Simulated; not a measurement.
Computed with an electronic-structure code, DFT PBE, scalar-relativistic, plane waves, PAW. Settings: cutoff 420 eV, Γ-centred meshes spaced at most about 0.3 Å⁻¹, and about 0.25 Å⁻¹ or finer for metals (2π included), Gaussian smearing. Collinear spin in cells that started with moments and kept them past the coarse steps, no spin elsewhere.

These are static total energies at zero pressure. All come from trial cells, and lower structures may exist.

Question: These unrelaxed guesses for CuRu are each relaxed within their symmetry. Order them by the energy at which they end, lowest first.
A.

```
Cu Ru
1.0
     3.01708    0.00000    0.00000
     0.00000    3.01708    0.00000
     0.00000    0.00000    3.01708
Cu Ru
1 1
Direct
  0.50000 0.50000 0.50000
  0.00000 0.00000 0.00000
```

B.

```
Cu Ru
1.0
     0.00000    2.34173    2.34173
     2.34173    0.00000    2.34173
     2.34173    2.34173    0.00000
Cu Ru
1 1
Cartesian
  2.3417 2.3417 2.3417
  0.0000 0.0000 0.0000
```

C.

```
Cu Ru
1.0
     3.22268    0.00000    0.00000
    -1.61134    2.79092    0.00000
     0.00000    0.00000    4.70660
Cu Ru
2 2
Direct
  0.00000 0.00000 0.00000
  0.00000 0.00000 0.50000
  0.33333 0.66667 0.25000
  0.66667 0.33333 0.75000
```

D.

```
Cu Ru
1.0
     3.28522    0.00000    0.00000
     0.00000    3.28522    0.00000
     0.00000    0.00000    4.80939
Cu Ru
2 2
Direct
  0.00000 0.00000 0.00000
  0.50000 0.50000 0.00000
  0.00000 0.50000 0.26561
  0.50000 0.00000 0.73439
```

Answer: D (ends in P4/mmm, CuAu (L1_0) type, 0 meV/atom), A (ends in Pm-3m, caesium chloride type, 64 meV/atom), C (ends in P6_3/mmc, nickel arsenide type, 0.68 eV/atom), B (ends in Fm-3m, rock salt type, 0.78 eV/atom). Even the lowest end lies +0.38 eV/atom against the elements.

Another magnetic order may lie lower. Cells relaxed within their symmetry can be saddle points. Some types were kept out of the candidates beforehand, so the set may lack a known form.

Run times: 4 of the runs behind this (PBE cell relaxation; inputs of 2 to 4 atoms) took 39 s to 2.9 min of wall time each, on one thread of Intel Xeon 6975P-C (Granite Rapids). Launch command: `dft run input.yaml --threads 1 --pin off --max-ram 2560MiB --backend cpu --events-out ev --progress --plain --runs-dir out`. The hosts were shared with other jobs. The program was a development build.
